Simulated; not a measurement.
**(Hf,Si)O2: orderings on the tetragonal HfO2 lattice**

Small ordered supercells, each relaxed with r2SCAN in a plane-wave code; x is the share of Si. They stand for particular orderings, not for the random alloy. Simulated, non-magnetic, generated structures, which need not be known phases.

- Hf3SiO8 (Pmm2, 12 atoms, coordination lost): it is orthorhombic, Pmm2 (No. 25); conventional cell a = 3.392 Å, b = 7.130 Å, c = 5.384 Å, 10.85 Å³ an atom. Around Hf lie 7 O at 1.90–2.44 Å; around Hf lie 8 O at 2.00–2.30 Å; around O lie 4 Hf at 2.10–2.30 Å; around O lie 1 Si at 1.70 Å and 3 Hf at 2.27–2.44 Å; around O lie 3 Hf at 2.00–2.30 Å; around O lie 4 Hf at 2.00–2.32 Å; around Si lie 4 O at 1.70–1.81 Å; around O lie 2 Hf at 1.90 Å (further sites aren't listed).
- Hf3SiO8 (Pmm2, 12 atoms, coordination lost, c): it is orthorhombic, Pmm2 (No. 25); conventional cell a = 3.392 Å, b = 7.130 Å, c = 5.384 Å, 10.85 Å³ an atom. Around Hf lie 7 O at 1.90–2.44 Å; around Si lie 4 O at 1.70–1.81 Å; around O lie 2 Hf at 1.90 Å; around O lie 1 Si at 1.70 Å and 3 Hf at 2.27–2.44 Å; around O lie 3 Hf at 2.00–2.30 Å; around O lie 2 Si at 1.81 Å; around Hf lie 8 O at 2.00–2.30 Å; around O lie 4 Hf at 2.10–2.30 Å (further sites aren't listed).
- HfSiO4 (P-4m2, 6 atoms, coordination lost): it is tetragonal, P-4m2 (No. 115); conventional cell a = 3.286 Å, c = 5.700 Å, 10.26 Å³ an atom. Around Si lie 4 O at 1.78 Å; around Hf lie 4 O at 1.93 Å; around O lie 2 Si at 1.78 Å; around O lie 2 Hf at 1.93 Å.
- HfSi3O8 (Pmm2, 12 atoms, coordination lost): space group Pmm2 (No. 25), orthorhombic; a = 3.444 Å, b = 5.815 Å, c = 5.822 Å in the conventional setting, 9.72 Å³ an atom. Si is surrounded by 6 O at 1.63–2.10 Å; Si is surrounded by 5 O at 1.66–2.03 Å; O is surrounded by 1 Si at 1.63 Å and 1 Hf at 1.89 Å; O is surrounded by 2 Si at 1.66 Å; O is surrounded by 2 Si at 1.80 Å; O is surrounded by 3 Si at 1.82–2.10 Å and 1 Hf at 2.38 Å; Hf is surrounded by 6 O at 1.89–2.38 Å; O is surrounded by 2 Si at 1.74 Å (further sites aren't listed).

d is direct, i indirect.

| cell | x | volume (Å³/atom) | gap, PBE (eV) | gap, r2SCAN (eV) | gap, HSE06 (eV) |
| --- | --- | --- | --- | --- | --- |
| HfO2 (tetragonal HfO2 sites, P4_2/nmc) | 0 | 11.09 | 4.73 i (Z → Γ) | 5.26 i (Z → Γ) | 6.37 i (Z → Γ) |
| Hf3SiO8 (Pmm2, 12 atoms, coordination lost) | 0.250 | 10.85 | 2.97 d (Γ) | 3.61 d (Γ) | 4.59 d (Γ) |
| Hf3SiO8 (Pmm2, 12 atoms, coordination lost, c) | 0.250 | 10.85 | 2.97 d (Γ) | 3.61 d (Γ) | 4.59 d (Γ) |
| HfSiO4 (P-4m2, 6 atoms, coordination lost) | 0.500 | 10.26 | 2.49 i (A → Γ) | 3.22 i (A → Γ) | 4.22 i (A → Γ) |
| HfSi3O8 (Pmm2, 12 atoms, coordination lost) | 0.750 | 9.72 | 3.93 i (Z–U (0.75) → Γ) | 4.67 i (Z–U (0.75) → Γ) | 5.68 i (Z–U (0.75) → Γ) |
| SiO2 (tetragonal HfO2 sites, P4_2/nmc) | 1 | 10.90 | 5.18 i (M–Γ (0.50) → Γ) | 5.93 i (M–Γ (0.47) → Γ) | 7.09 i (M–Γ (0.47) → Γ) |

Against the straight line between the end members the volume departs by -1.8 % (Hf3SiO8 (Pmm2, 12 atoms, coordination lost)), -1.8 % (Hf3SiO8 (Pmm2, 12 atoms, coordination lost, c)), -6.7 % (HfSiO4 (P-4m2, 6 atoms, coordination lost)), -11.2 % (HfSi3O8 (Pmm2, 12 atoms, coordination lost)).

No spin-orbit coupling is included; it can move band edges with weight on the heavy atoms by tenths of an eV.

Where an edge lies off the special points, it is a point of the mesh or the k point where a search put PBE's edge or least direct gap, reused for the other functionals, whose own edges may lie a little apart.

The meshes of the hybrids are coarse, so their gaps aren't converged to the digits shown.

Wall time of the runs with 6 to 12 atoms in the input: PBE band structure (6 runs), 2.7 to 15 s each on 2 threads, plus one NVIDIA H100 GPU for 3 of the runs; r2SCAN single point (6 runs), 4.9 to 14 s each on 2 threads, plus one NVIDIA H100 GPU for 3 of the runs; r2SCAN relaxation (6 runs), 27 s to 1.7 min each on 2 threads, plus one NVIDIA H100 GPU for 3 of the runs; HSE06 single point (6 runs), 37 to 90 s each on one NVIDIA H100 GPU, with 2 threads; PBE relaxation (6 runs), 14 s to 2 min each on 2 threads, plus one NVIDIA H100 GPU for 3 of the runs. They ran on 2 threads of AMD EPYC 7R13 (Zen 3), plus one NVIDIA H100 GPU for 18 of the runs. Each time covers all that its run computed. The hosts were shared, so the times are rough. The program was a development build.
